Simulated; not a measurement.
**A Ga vacancy and a N vacancy, 8.03 Å apart on the ideal sites in wurtzite GaN, 94 atoms, charge 0**

All numbers come from an electronic-structure code (PAW, plane waves, no spin–orbit coupling) at the single k point (¼, ¼, ¼) without its symmetry partners. The atoms were relaxed with PBEsol in a fixed cell; other functionals are single points on those atoms unless said otherwise. The valence top and gap of the host come from its small cell on a dense mesh, with the band extrema sought between the mesh points, lined up by the mean potential, PBEsol gap 1.87 eV, r²SCAN gap 2.35 eV.

Relaxed structure:

```
CELL_PARAMETERS angstrom
9.54824 0.00000 0.00000
0.00000 11.02535 0.00000
0.00000 0.00000 10.37124
ATOMIC_POSITIONS crystal
Ga 0.16703 0.08463 0.25106
Ga 0.16681 0.08469 0.74964
Ga 0.00028 0.33496 0.25105
Ga 0.00085 0.33432 0.74955
Ga 0.50010 0.08383 0.25058
Ga 0.50026 0.08391 0.74953
Ga 0.33372 0.33417 0.25092
Ga 0.33526 0.33409 0.74683
Ga 0.16772 0.58374 0.25002
Ga 0.16856 0.58344 0.74954
Ga 0.00030 0.83400 0.25189
Ga 0.00047 0.83330 0.74860
Ga 0.83328 0.08490 0.25122
Ga 0.83420 0.08458 0.74977
Ga 0.66585 0.33451 0.25154
Ga 0.66640 0.33386 0.74770
Ga 0.50028 0.58186 0.25185
Ga 0.50071 0.58139 0.74629
Ga 0.33398 0.83219 0.25109
Ga 0.33465 0.83268 0.74932
Ga 0.83296 0.58371 0.25011
Ga 0.83262 0.58340 0.74974
Ga 0.66645 0.83222 0.25101
Ga 0.66629 0.83298 0.74953
Ga 0.00028 0.16829 0.49942
Ga 0.00041 0.16783 0.00126
Ga 0.33421 0.16853 0.49990
Ga 0.33365 0.16695 0.00023
Ga 0.16991 0.41899 0.50088
Ga 0.16655 0.41707 0.99994
Ga 0.00042 0.66700 0.50022
Ga 0.00048 0.66651 0.00064
Ga 0.66564 0.16820 0.50064
Ga 0.66699 0.16668 0.00051
Ga 0.50048 0.41612 0.99667
Ga 0.33533 0.66506 0.49957
Ga 0.33478 0.66630 0.00035
Ga 0.16634 0.91679 0.50070
Ga 0.16793 0.91715 0.00078
Ga 0.83138 0.41873 0.50122
Ga 0.83431 0.41678 0.00047
Ga 0.66544 0.66500 0.49971
Ga 0.66634 0.66649 0.00043
Ga 0.50021 0.91665 0.49948
Ga 0.49999 0.91778 0.00111
Ga 0.83416 0.91686 0.50067
Ga 0.83253 0.91739 0.00114
N 0.00022 0.16756 0.18903
N 0.00047 0.16736 0.68816
N 0.33356 0.16583 0.18724
N 0.33326 0.16590 0.68843
N 0.16595 0.41828 0.18675
N 0.16687 0.41769 0.68882
N 0.00032 0.66879 0.18730
N 0.00060 0.66757 0.69064
N 0.66680 0.16623 0.18779
N 0.66773 0.16574 0.68889
N 0.50010 0.41641 0.18619
N 0.50138 0.41592 0.70459
N 0.33328 0.66685 0.18730
N 0.33371 0.66727 0.68816
N 0.16606 0.91651 0.18759
N 0.16636 0.91657 0.69126
N 0.83420 0.41796 0.18757
N 0.83480 0.41759 0.68910
N 0.66751 0.66685 0.18742
N 0.66770 0.66752 0.68832
N 0.50032 0.91640 0.18878
N 0.50049 0.91680 0.68844
N 0.83452 0.91667 0.18774
N 0.83475 0.91658 0.69110
N 0.16531 0.08164 0.43914
N 0.16509 0.08211 0.93816
N 0.00069 0.33496 0.43882
N 0.00042 0.33359 0.93793
N 0.50005 0.08324 0.43866
N 0.50032 0.08327 0.93800
N 0.31575 0.32599 0.43183
N 0.33142 0.33291 0.93824
N 0.16606 0.58505 0.43827
N 0.16630 0.58590 0.93774
N 0.00023 0.83329 0.43949
N 0.83452 0.08248 0.43928
N 0.83561 0.08188 0.93836
N 0.68452 0.32609 0.43328
N 0.66961 0.33238 0.93904
N 0.50045 0.59820 0.43224
N 0.50061 0.58458 0.93821
N 0.33195 0.83479 0.43913
N 0.33250 0.83316 0.93796
N 0.83468 0.58487 0.43840
N 0.83461 0.58556 0.93804
N 0.66858 0.83505 0.43893
N 0.66835 0.83386 0.93831
```

Chemical potentials μ are those of reference phases of the elements at zero temperature by the same functional (the usual solids, diamond for C, grey Sn, and the molecules H2, N2, O2, F2, Cl2, Br2 and S8).

| functional | E(defect) − E(host) − Σ nμ + q·E_VBM (eV) | monopole (eV) | alignment (eV) | formation energy at E_F = VBM (eV) | moment (μB) | wall time, shared host |
| --- | --- | --- | --- | --- | --- | --- |
| PBEsol | 9.85 | 0.00 | 0.00 | 9.85 | 0 (no spin) | 7.4 s on NVIDIA GB200 (relaxation) |
| r²SCAN | 10.51 | 0.00 | 0.00 | 10.51 | 0 (no spin) | 4.8 s on NVIDIA GB200 |

r²SCAN one-electron levels near the gap (the ten most localised at most), from the host's valence top:

```
level (eV)  spin  filling  atoms sharing it  element of the atom with most weight
      0.09  both     2.00               8.5                                     N
      0.30  both     1.66               5.3                                     N
      0.33  both     0.34               8.1                                     N
```

The runs had no spin polarisation though PBEsol leaves holes or close levels at the Fermi level; a state of higher spin may be lower.

All elements are taken at their own reference at once; growth conditions shift these energies, within the limits that competing phases set.

One k point and a cell of this size can leave errors of several tenths of an eV in such numbers.

The partly filled levels low in the r²SCAN gap, with most weight on N, fit dangling N 2p orbitals around the Ga vacancy. The N vacancy is a donor and probably passes its loosely bound electron to these states, but one electron can't fill all the holes of a triple acceptor, so the pair remains only partly compensated even though the cell is neutral. The N atoms around the Ga vacancy move outwards, as expected once the Ga–N bonds holding them are lost and their lone pairs and negative charges repel each other.

The large formation energy reflects the many strong, polar bonds broken. Because the pair removes one formula unit, equilibrium with GaN lowers this energy by the host's full formation enthalpy, equally under Ga-rich and N-rich conditions. The choice of growth conditions therefore can't favour the neutral pair. Whether the two vacancies attract each other remains open without energies for the isolated vacancies in matching charge states.
